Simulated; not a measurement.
A series in volume scale on Sr

Results calculated with an electronic-structure code, not measured. Plane-wave DFT, scalar-relativistic PAW made under PBE with cores redone for the functional, no dispersion; the given relaxed cell is scaled uniformly, energy at zero smearing counts from the unscaled cell, pressure at the given Fermi-Dirac smearing is positive in compression.

The cell before it is scaled or strained (space group P6_3/mmc, No. 194):
```
cell vectors (Å)
   4.2697     0.0000     0.0000
  -2.1348     3.6976     0.0000
   0.0000     0.0000    13.9731
atoms (fractions of the cell vectors)
Sr  0.00000  0.00000  0.00000
Sr  1.00000  1.00000  0.50000
Sr  0.33333  0.66667  0.25000
Sr  0.66667  0.33333  0.75000
```

Settings of every row: spin polarised no; functional PBE; wave cutoff 420 eV; smearing width 0.1 eV; k mesh 11x11x3.

Atom starting moment: 0 on all atoms.

Limits: the cell comes from a prototype or a list of computed structures and needn't be the stable phase.

| row | volume scale | V (Å³/atom) | pressure (GPa) | energy change per atom (meV) |
| --- | --- | --- | --- | --- |
| 1 | 0.88 | 48.533 | 1.83 | 33.37 |
| 2 | 0.92 | 50.739 | 1.12 | 13.77 |
| 3 | 0.96 | 52.945 | ? | ? |
| 4 | 1.04 | 57.357 | -0.43 | 3.29 |
| 5 | 1.08 | 59.563 | -0.79 | 12 |
| 6 | 1.12 | 61.769 | -1.1 | 25.31 |

Question: what pressure and energy change per atom should row 3 give?

Worked fit of pressure. Take u = (V_r/V)^(2/3) − 1 with V_r = 57.357 Å³ an atom, which is twice the finite (Eulerian) strain; such expansions in the strain, on which the Birch-Murnaghan equation of state is built, carry the rest volume and the bulk modulus. The shown rows have u = 0.11781, 0.08517, 0, -0.02485, -0.0482. Least squares give pressure = −0.427 + 15.467 × u + 31.42 × u² GPa; a straight line predicts inner rows, each left out in turn, worse (root mean square 0.089 against 0.0047 GPa). All shown rows lie on it to the printed digit. The pressure vanishes at u = 0.0262, or V = 55.17 Å³ an atom, and there the bulk modulus at fixed shape and fractions is B = −V dP/dV = (2/3)(1 + u) dP/du = 11.7 GPa. Letting shape and atoms relax would as a rule lower it, by much in layered, chain or molecular crystals. The withheld row has u = 0.05481, so the fit gives −0.427 + 15.467 × (0.05481) + 31.42 × (0.05481)² = 0.52 GPa.

The calculation gave 0.52 GPa. The fit meets it to the printed digit.

Worked fit of energy change per atom. Take u = (V_r/V)^(2/3) − 1 with V_r = 57.357 Å³ an atom, which is twice the finite (Eulerian) strain; such expansions in the strain, on which the Birch-Murnaghan equation of state is built, carry the rest volume and the bulk modulus. The shown rows have u = 0.11781, 0.08517, 0, -0.02485, -0.0482. Least squares give energy change per atom = 3.459 − 244.675 × u + 4246.71 × u² meV; a straight line predicts inner rows, each left out in turn, worse (root mean square 12 against 0.48 meV). The rows lie off it by -0.20, 0.34, -0.17, -0.16, 0.19 (root mean square 0.22 meV). The withheld row has u = 0.05481, so the fit gives 3.459 − 244.675 × (0.05481) + 4246.71 × (0.05481)² = 2.81 meV.

The calculation gave 3.11 meV. The fit lies 0.30 meV (9.6 % of the value, 0.99 % of the column's range) below it; its largest miss of a shown row is 0.34 meV.

Run times: 7 timed runs behind this (PBE equation of state; inputs of 4 atoms) needed 12 to 18 s of wall time each (median 14 s), on one thread (processor not recorded). The program was a development build.
